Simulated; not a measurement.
# V₂S₅, before and after

The guess for V₂S₅ was proposed by analogy with related compounds (Pmmn, No. 59). Its size is a guess.

start.xyz

```xyz
14
Lattice="4.2000 0.0000 0.0000 0.0000 13.6000 0.0000 0.0000 0.0000 4.9000" Properties=species:S:1:pos:R:3 pbc="T T T"
V     2.1000    4.7736    4.3708
V     2.1000    8.8264    4.3708
V     0.0000    2.0264    0.5292
V     0.0000   11.5736    0.5292
S     2.1000    4.8144    2.3030
S     2.1000    8.7856    2.3030
S     2.1000    6.8000    0.0049
S     0.0000    4.3384    4.8853
S     0.0000    9.2616    4.8853
S     0.0000    1.9856    2.5970
S     0.0000   11.6144    2.5970
S     0.0000    0.0000    4.8951
S     2.1000    2.4616    0.0147
S     2.1000   11.1384    0.0147
```

Theory: DFT PBE, scalar-relativistic, plane waves, PAW. Cutoff 420 eV, Gaussian smearing, Γ-centred meshes. Cell and atoms relax first on a coarse mesh, the cell is then made exact in the group found at 0.06 to 0.08 Å, and last on a converged mesh; the steps can't lower the symmetry of their start. Collinear spin, starting moments V 2.0 (×4) μB; the moments died out early, so the last step has no spin.

end.xyz

```xyz
14
Lattice="4.3271 0.0000 0.0000 0.0000 13.9344 0.0000 0.0000 0.0000 6.7046" Properties=species:S:1:pos:R:3 pbc="T T T"
V     2.1635    4.9089    6.0601
V     2.1635    9.0255    6.0601
V     0.0000    2.0583    0.6444
V     0.0000   11.8761    0.6444
S     2.1635    5.0650    4.0535
S     2.1635    8.8694    4.0535
S     2.1635    6.9672    0.2455
S     0.0000    4.4273    0.1279
S     0.0000    9.5071    0.1279
S     0.0000    1.9022    2.6511
S     0.0000   12.0322    2.6511
S     0.0000    0.0000    6.4590
S     2.1635    2.5399    6.5766
S     2.1635   11.3945    6.5766
```

The symmetry stays Pmmn (No. 59). The volume per atom grows by 44.4 %, from 20.0 to 28.9 Å³. The shortest distance goes from 2.07 Å (V–S) to 2.01 Å (V–S). The end is written in a standard setting, so origin, axes and order of atoms can differ from the start's.

```yaml
Volume_per_atom: 28.9 Å³
Density: 2.2 g/cm³
Energy_over_the_elements: −0.532 eV/atom
Gap_on_the_6×2×4_mesh_of_the_14-atom_cell: 0.62 eV
```

Formation energies are uncorrected and refer to the elements' standard structures at the same level.

The last run used Gaussian smearing of 0.02 eV. No dispersion correction is applied, so the spacing and binding between layers, chains or molecules are poorly described. No Hubbard U is applied to the 3d shell of V. The reference form of S is held partly by dispersion forces, which this level lacks. Trial moments died out on the coarse mesh, so the last step has no spin; another magnetic start might hold. A structure relaxed within its symmetry needn't be a true minimum. Another cell of the same search, in P-3m1, lies 136 meV/atom lower, so this cell isn't the stable form at this level.

Cost: 3 of the runs behind this (PBE cell relaxation; inputs of 14 atoms) needed 4.1 to 22 min of wall time each, on one thread of Intel Xeon Platinum 8259CL (Skylake/Cascade Lake). Launch command: `dft run input.yaml --threads 1 --pin off --max-ram 2560MiB --backend cpu --events-out ev --progress --plain --runs-dir out`. The hosts were shared with other jobs. The program was a development build.
